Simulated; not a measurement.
input.yaml

```yaml
crystal:
  lattice:
    - [5.9215870908, 1.0e-10, 0.0]
    - [-2.9607935455, 5.1282448513, 0.0]
    - [0.0, 0.0, 1.2827470313]
  atoms:
    - { symbol: C, position: [1.0, 0.0, 0.0] }
    - { symbol: C, position: [0.3333333333, 0.6666666667, 0.5] }
    - { symbol: C, position: [0.6666666667, 0.3333333333, 0.5] }
hamiltonian:
  xc: pbesol
  pseudopotentials:
    kind: paw
    paw:
      C: "pseudopotentials/C.paw"
basis:
  ecutwfc: 420
  fft_grid_basis: typed
kpoints:
  mp_grid: { grid: [7, 7, 27], shift: [0, 0, 0] }
magnetization:
  spin_polarized: false
scf:
  occupations: { method: fermi_dirac, width: 0.1 }
  lower_state_search: "off"
output:
  stress: true
  write_density: true
  write_potential: true
  elf: true
  volumetric_format: npy
```

and its output:

```
Warning: the record states the generating functional pbe (its physics header spells it `PBE`), which answers neither for hamiltonian.xc's functional nor for the pbesol family's — results may be inconsistent (PPs are generated against a specific XC)
Engine: dft, aarch64-unknown-linux-gnu
Pseudopotentials: kind: paw
Pseudopotential: C, paw, valence charge 4, recommended cutoff 420 eV (normal) 
Functional definition: PBEsol
  exchange = pbesol_x
  correlation = pbesol_c
Crystal: 3 atoms, lattice volume = 38.954 Å³
Basis set: ecut = 420 eV, 761 PW (Γ)
Bands: 10, of which v1, the nominal top of the filled ones, is band 6 counted from 1 (5 counted from 0)
Symmetry: 24 space group operations
Space group: P6/mmm (ITA 191), of the structure as read, at distance tolerance 3.4e-5 Å
k-points: 112 of 1323
Non-local potential: C, projectors of the file, l = 0: 2, l = 1: 2, l = 2: 1
PAW form: soft (Blöchl's): semilocal exchange-correlation on the pseudo side does not see the compensation charge
PAW frozen core: C, regenerated for the run's functional, and the local potential with it (the file was generated under x = pbe(κ = 0.804, μ = 0.2195149727645171), c = pbe(β = 0.06672455060314922))
PAW one-centre angular grid: C, 110 points (default); XC on 64 Gauss nodes
Initial density: superposition of atomic densities (neutral atoms: chi_scale 0, normalization atom), corrected by the library's trained network
Initial wavefunctions: pseudopotential atomic-orbital guess
Functional: x = pbesol(κ = 0.804, μ = 0.12345679012345678), c = pbesol(β = 0.046)
SCF iter   1: F=—  HF=-736.779700 eV  |F-HF|=—  |Δ(HF+E_count)|=         —  Δρ=5.19e-3  dr2=1.06e-2  ethr=1.77e-3  ⟨swp⟩=4.4  Hψ=6687  notcnv=0
SCF iter   2: F=—  HF=-736.783395 eV  |F-HF|=—  |Δ(HF+E_count)|=   3.69e-3  Δρ=3.49e-3  dr2=5.41e-3  ethr=8.82e-5  ⟨swp⟩=1.2  Hψ=2071  notcnv=0
SCF iter   3: F=—  HF=-736.786867 eV  |F-HF|=—  |Δ(HF+E_count)|=   3.47e-3  Δρ=6.21e-4  dr2=1.73e-4  ethr=4.50e-5  ⟨swp⟩=1.9  Hψ=1596  notcnv=0
SCF iter   4: F=—  HF=-736.787165 eV  |F-HF|=—  |Δ(HF+E_count)|=   2.97e-4  Δρ=1.04e-4  dr2=2.40e-6  ethr=1.44e-6  ⟨swp⟩=2.1  Hψ=1748  notcnv=0
SCF iter   5: F=—  HF=-736.787171 eV  |F-HF|=—  |Δ(HF+E_count)|=   6.44e-6  Δρ=3.32e-5  dr2=2.30e-7  ethr=2.00e-8  ⟨swp⟩=2.2  Hψ=1708  notcnv=0
SCF iter   6: F=-736.787172 eV  HF=-736.787172 eV  |F-HF|=2.26e-8  |Δ(HF+E_count)|=   1.03e-6  Δρ=4.47e-6  dr2=3.65e-9  ethr=8.33e-10  ⟨swp⟩=10.3  Hψ=8281  notcnv=0
SCF 1 converged in 6 iterations: F = -736.787172 eV  dr2 = 3.65e-9
SCF converged after 6 iterations
Free energy (F): -736.787172 eV
Harris-Foulkes:  -736.787172 eV  (|F-HF|=2.26e-8)
Internal energy: -736.766903 eV  (E = F + TS)
E sigma→0 (E₀):  -736.777037 eV
Entropy (-TS):   -0.020270 eV (-6.757 meV/atom)
Fermi energy:    2.358517 eV
--- Per-component energies (eV) ---
  E_band       = -68.801225
  E_kinetic    = 264.974935
  E_local      = -526.539141  (includes V_loc(G=0)·N_el)
  E_nonlocal   = 84.064257
  E_hartree    = 150.780339
  E_xc         = -138.638981
  E_vxc        = -171.856811  (∫ρ·V_xc dr)
  E_paw        = -286.605489  (= ΣΔE_a)
  E_vpaw       = -21.005428  (= ΣTr[D̂ρ^β])
  E_aug_tail   = 0.000026  (compensation charges beyond the density's cutoff)
  E_ewald      = -284.866150
  E_core_change = 0.063302  (= ΣΔE_core)
  E_smearing   = -0.020270  (= −TS)
  E_closure    = 0.000000  (closes the sum)
  Σ components = -736.787172   (vs F -736.787172, Δ=0.00e0)
--- Stress (GPa, compression-positive) ---
        1.115409       0.000000       0.000000
        0.000000       1.115409      -0.000000
        0.000000      -0.000000      -1.691417
  P = ⅓ Tr σ = 0.1798 GPa (1.798 kbar)
--- Band table (eV; the first three rows and the last of 112) ---
  k-point 0: bands = ["-14.0506", "-13.4778", "-13.4777", "-3.3218", "-3.3218", "-3.3218", "-3.3218", "-1.8362", "-1.8362", "7.5712"]
  k-point 1: bands = ["-13.9761", "-13.4086", "-13.4085", "-3.2025", "-3.2025", "-3.2023", "-3.2023", "-1.7188", "-1.7188", "7.6576"]
  k-point 2: bands = ["-13.7549", "-13.2026", "-13.2025", "-2.8450", "-2.8450", "-2.8448", "-2.8448", "-1.3673", "-1.3673", "7.9139"]
  k-point 111: bands = ["-6.5583", "-6.5532", "-6.5500", "11.1002", "11.1808", "11.2150", "13.1943", "13.3305", "13.4159", "13.5756"]
```

Time and hardware: the PBEsol equation of state behind this (3 atoms in its input) took 1.6 s of wall time on 2 threads of Arm Neoverse V2. The host was shared, and the program was a development build.
